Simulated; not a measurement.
Crystal: P, diamond type, 2 atoms in the cell.

Computed with r²SCAN, all-electron LAPW, point nucleus in a development build.

k-mesh 11×11×11 Γ-centred; Fermi–Dirac smearing of 0.1 eV; no spin polarisation.

Question: What equilibrium volume, lattice constant and bulk modulus does this give?

Answer: V₀ = 20.003 Å³/atom (a₀ = 5.429 Å), B₀ = 45.2 GPa, B₀′ = 3.51. The points behind the fit:

```tsv
V (Å³/atom)	a (Å)	E − E(min) (meV/atom)	P (GPa)
18.988	5.3357	7.52	2.60
19.607	5.3930	0.79	0.94
20.226	5.4492	0.00	-0.49
20.845	5.5043	4.35	-1.73
21.465	5.5582	13.20	-2.83
```

This cubic structure is a model: it isn't the usual form of the substance at ambient conditions, and such phases are metastable or hypothetical.
